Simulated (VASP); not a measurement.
# SnSe: elastic tensor from stress against strain

SnSe, Fm-3m (no. 225), 2 atoms in the cell. HSE06, elastic tensor from stress against strain; PAW potentials Sn_d, Se (PBE set).

Geometry: relaxed with this functional; Strain step: 0.005.

## Input

INCAR:
```
PREC = Accurate
ENCUT = 360
EDIFF = 1E-7
ISMEAR = 0
SIGMA = 0.02
LREAL = False
LASPH = True
ALGO = All
NELM = 120
LWAVE = False
LCHARG = False
GGA = PE
LHFCALC = True
HFSCREEN = 0.2
PRECFOCK = Fast
ISIF = 2
KPAR = 8
IBRION = 2
NSW = 30
EDIFFG = -0.002
```

KPOINTS:
```
Automatic mesh
0
Gamma
  6 6 6
  0 0 0
```

POSCAR.step1:
```
SeSn
 1.0000000000000000
     0.0000000000000000    2.9977203891321285    2.9977203891321285
     2.9827317871864678    0.0000000000000000    2.9977203891321285
     2.9827317871864678    2.9977203891321285    0.0000000000000000
 Sn  Se
   1   1
Direct
  0.0000000000000000  0.0000000000000000  0.0000000000000000
  0.5000000000000000  0.5000000000000000  0.5000000000000000
```

POSCAR.step2:
```
SeSn
 1.0000000000000000
     0.0000000000000000    2.9977203891321285    2.9977203891321285
     3.0127089910777887    0.0000000000000000    2.9977203891321285
     3.0127089910777887    2.9977203891321285    0.0000000000000000
 Sn  Se
   1   1
Direct
  0.0000000000000000  0.0000000000000000 -0.0000000000000000
  0.5000000000000000  0.5000000000000000  0.5000000000000000
```

POSCAR.step3:
```
SeSn
 1.0000000000000000
     0.0000000000000000    2.9902260881592984    2.9902260881592984
     2.9977203891321285   -0.0074943009728303    2.9977203891321285
     2.9977203891321285    2.9977203891321285   -0.0074943009728303
 Sn  Se
   1   1
Direct
  0.0000000000000000  0.0000000000000000  0.0000000000000000
  0.5000000000000000  0.5000000000000000  0.5000000000000000
```

POSCAR.step4:
```
SeSn
 1.0000000000000000
     0.0000000000000000    3.0052146901049586    3.0052146901049586
     2.9977203891321285    0.0074943009728303    2.9977203891321285
     2.9977203891321285    2.9977203891321285    0.0074943009728303
 Sn  Se
   1   1
Direct
  0.0000000000000000  0.0000000000000000 -0.0000000000000000
  0.5000000000000000  0.5000000000000000  0.5000000000000000
```

Commands (each step's output is kept before the next begins):
```
cat potpaw_PBE.64/Sn_d/POTCAR potpaw_PBE.64/Se/POTCAR > POTCAR
cp POSCAR.step1 POSCAR
mpirun -np 8 vasp_std > vasp.out
rm WAVECAR CHG
cp POSCAR.step2 POSCAR
mpirun -np 8 vasp_std > vasp.out
rm WAVECAR CHG
cp POSCAR.step3 POSCAR
mpirun -np 8 vasp_std > vasp.out
rm WAVECAR CHG
cp POSCAR.step4 POSCAR
mpirun -np 8 vasp_std > vasp.out
```

## Result

- Bulk modulus (GPa): 54.0
- Shear modulus (GPa): 31.4
- Lowest eigenvalue of the elastic tensor (GPa): 19.1

Elastic tensor (GPa):

|  | xx | yy | zz | yz | xz | xy |
|---|---|---|---|---|---|---|
| xx | 137.0 | 12.5 | 12.5 | 0.0 | 0.0 | 0.0 |
| yy | 12.5 | 137.0 | 12.5 | 0.0 | 0.0 | 0.0 |
| zz | 12.5 | 12.5 | 137.0 | 0.0 | 0.0 | 0.0 |
| yz | 0.0 | 0.0 | 0.0 | 19.1 | 0.0 | 0.0 |
| xz | 0.0 | 0.0 | 0.0 | 0.0 | 19.1 | 0.0 |
| xy | 0.0 | 0.0 | 0.0 | 0.0 | 0.0 | 19.1 |

Limits: the cell was relaxed beforehand at a higher cutoff and on a dense mesh; whether these settings would do for relaxing it wasn't tried.

VASP 6.6.1 took 1382 s on 8 cores (Intel Xeon 6975P-C (Granite Rapids)), a shared host.
